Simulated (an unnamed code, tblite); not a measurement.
TlI: GFN2-xTB, run from Python

These are simulated results from tblite 0.8.0, not measurements. The cell was built from a prototype and was relaxed with r2SCAN in plane waves (unnamed code). Not every such cell is a known phase. All runs are without spin polarisation.

It is cubic, F-43m (No. 216); conventional cell a = 7.887 Å, 61.32 Å³ an atom. Around Tl lie 4 I at 3.42 Å; around I lie 4 Tl at 3.42 Å.

tblite solves periodic systems at the zone centre alone, so the script builds a cluster of 1×1×1 conventional cells (8 atoms), which folds in a coarse mesh of k points.

Input script:

```python
import json
from ase import Atoms
from ase.build import make_supercell
from ase.units import Bohr, GPa, Hartree
from tblite.interface import Calculator

atoms = Atoms(['Tl', 'I'],
              cell=[[0.0, 3.94330306, 3.94330306], [3.94330306, 0.0, 3.94330306], [3.94330306, 3.94330306, 0.0]],
              scaled_positions=[[0.0, 0.0, 0.0], [0.25, 0.25, 0.25]],
              pbc=True)
cluster = make_supercell(atoms, [[-1, 1, 1], [-1, -1, 1], [1, -1, 1]])
calc = Calculator('GFN2-xTB', cluster.numbers, cluster.positions / Bohr, lattice=cluster.cell[:] / Bohr, periodic=cluster.pbc)
calc.set('temperature', 0.02 / Hartree)
calc.set('max-iter', 150)
res = calc.singlepoint()
levels = res.get('orbital-energies') * Hartree
nv = round(res.get('orbital-occupations').sum() / 2)
cells = len(cluster) // len(atoms)
out = {'energy_per_cell': res.get('energy') * Hartree / cells, 'homo': levels[nv - 1], 'lumo': levels[nv],
       'stress': (-res.get('virial') * Hartree / cluster.get_volume() / GPa).tolist(), 'charges': res.get('charges')[:len(atoms)].tolist(), 'electrons': 2 * nv / cells}
json.dump(out, open('results.json', 'w'))
for key, value in out.items():
    print(key, value)
```

Command: `python run.py`.

What it printed:

```
------------------------------------------------------------
  cycle        total energy    energy error   density error
------------------------------------------------------------
      1     -21.88877907691  -2.1894530E+01   1.3342520E-01
      2     -21.88220470077   6.5743761E-03   1.1462907E-01
      3     -22.16138333500  -2.7917863E-01   2.7623656E-02
      4     -22.16509671805  -3.7133831E-03   1.5613161E-02
      5     -22.17005564827  -4.9589302E-03   2.2800907E-04
      6     -22.17005345944   2.1888345E-06   3.9202717E-04
      7     -22.17005621219  -2.7527498E-06   8.3309743E-06
      8     -22.17005621340  -1.2176926E-09   1.0040277E-06
------------------------------------------------------------

energy_per_cell -150.81948945121525
homo -11.570193746324138
lumo -5.060530649566001
stress [[-2.7602288386001703, -2.1457296339753948e-07, 2.1457294507424915e-07], [-2.145729632036878e-07, -2.7602288386001774, 2.1457297723864745e-07], [2.145729450708943e-07, 2.1457297721500213e-07, -2.760228838600176]]
charges [0.11368294802466117, -0.11368224290227485]
electrons 10.0
```

The cycle table is in hartree for the whole cluster, and the lines after it are in eV (the energy for one cell). The printed stress is in GPa and positive in compression, and the pressure is its mean diagonal.

GFN2-xTB gives a gap of 6.51 eV. On the same cell, plane-wave PBE (unnamed code, 6×6×6 k points and the special points) gives a gap of 2.63 eV and r2SCAN a gap of 2.95 eV; on shared hosts these took about 5 and 11 core-seconds on the 2-atom cell. Spin-orbit coupling, left out in all these runs, can cut or reorder the gap by tenths of an eV, up to about 1 eV with Pb or Bi. xTB was fitted to molecules, so gaps, charges and pressures of solids can be far off, and the gap also depends on the size of the cluster.

The same script was run on cells scaled at fixed shape and fractional coordinates:

```csv
volume (Å³/atom),energy (meV/atom),"pressure (GPa, positive in compression)",gap (eV)
53.96,-63.1,0.00,6.58
57.64,-46.1,-1.33,6.57
61.32,0.0,-2.76,6.51
65.00,75.7,-3.71,6.41
68.67,166.1,-3.99,6.27
```

The pressure crosses zero near 54.0 Å³/atom, but the curve is too rough for a fit.

xTB was fitted mostly to molecules, and a small cluster samples few k points, so gaps, pressures and kinks along a curve can be far from a solid's.

Spin-orbit coupling is left out; in compounds of Pb, Bi, Tl or Hg it can lower a gap by up to about 1 eV, split its edges or invert the bands.
